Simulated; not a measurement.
**Trial structures of AgNbN₂**

AgNbN₂ was placed in 3 structures, borrowed from other compounds or built from prototypes, and relaxed with PBEsol and then r2SCAN+rVV10 in a PAW code, symmetry kept. Energies are static, from a final single point; gaps are the least over its mesh and special points. All cells are spin-unpolarised, without nuclear motion, and some may be hypothetical.

```csv
start,ends in,volume (Å³/atom),"energy, r2SCAN+rVV10 (meV/atom)","gap, r2SCAN+rVV10 (eV)",shaken (PBEsol)
InAgSe2 type (No. 160),R3m,14.60,230,0.41,returns (8 atoms)
AlCuO2 type (No. 166),R-3m,13.33,0,1.03,falls 20 meV
LiGaO2 type (No. 166),R-3m,12.44,151,1.03,falls 204 meV
```
Energies count from the lowest cell; the last column tells what a randomly displaced small cell does when relaxed without symmetry, which tests only the distortions that fit it.

Of the symmetric cells the lowest is the one started from AlCuO2 type (No. 166), which ends in R-3m (No. 166), 151 meV an atom below the next (LiGaO2 type (No. 166)). With PBEsol alone and the shaken cells counted, the lowest of the cells computed is the shaken one from AlCuO2 type (No. 166) (C2/m), about 20 meV an atom below the lowest symmetric cell, that from AlCuO2 type (No. 166). Other structures, not tried here, could lie lower.

The cells shaken are PBEsol's, whose volumes can differ from those tabled by ten per cent. The falls are PBEsol's, in meV an atom on the shaken cell's own mesh; a cell that falls isn't a minimum, and its place in the table may change once it distorts.

The cells in order of energy (the first three):
- AlCuO2 type (No. 166): R-3m, 13.33 Å³ an atom. Nb has 6 N at 2.09 Å and 6 Nb at 3.13 Å; Ag has 2 N at 2.08 Å; N has 1 Ag at 2.08 Å and 3 Nb at 2.09 Å.
- LiGaO2 type (No. 166): R-3m, 12.44 Å³ an atom. Nb has 6 N at 2.10 Å and 6 Nb at 3.13 Å; Ag has 6 N at 2.60 Å; N has 3 Nb at 2.10 Å and 3 Ag at 2.60 Å.
- InAgSe2 type (No. 160): R3m, 14.60 Å³ an atom. Nb is surrounded by 4 N at 1.76–2.05 Å; Ag is surrounded by 4 N at 2.27–2.29 Å; N is surrounded by 3 Nb at 2.05 Å and 1 Ag at 2.27 Å; N is surrounded by 1 Nb at 1.76 Å and 3 Ag at 2.29 Å.

The lowest symmetric cell:
```
Nb Ag N
1.0
     1.56679    0.90459    6.27243
    -1.56679    0.90459    6.27243
     0.00000   -1.80917    6.27243
Nb Ag N
1 1 2
Direct
  0.50000 0.50000 0.50000
  0.00000 0.00000 0.00000
  0.88932 0.88932 0.88932
  0.11068 0.11068 0.11068
```

Spin-orbit coupling is left out.

Wall-clock times: r2SCAN+rVV10 single point (3 runs, 4 atoms), 32 to 55 s each; r2SCAN+rVV10 relaxation (3 runs, 4 atoms), 84 s to 3 min each; PBEsol relaxation (6 runs, 4 to 8 atoms), 34 s to 12 min each. They ran on 2 threads of Intel Xeon at 2.5 GHz (Skylake/Cascade Lake). Launch command: `dft run input.yaml --threads 2 --pin off --max-ram 2211MiB --backend cpu --events-out ev --progress --plain --runs-dir out`. This isn't a like-for-like benchmark. The hosts were shared with other jobs. The program was a development build.
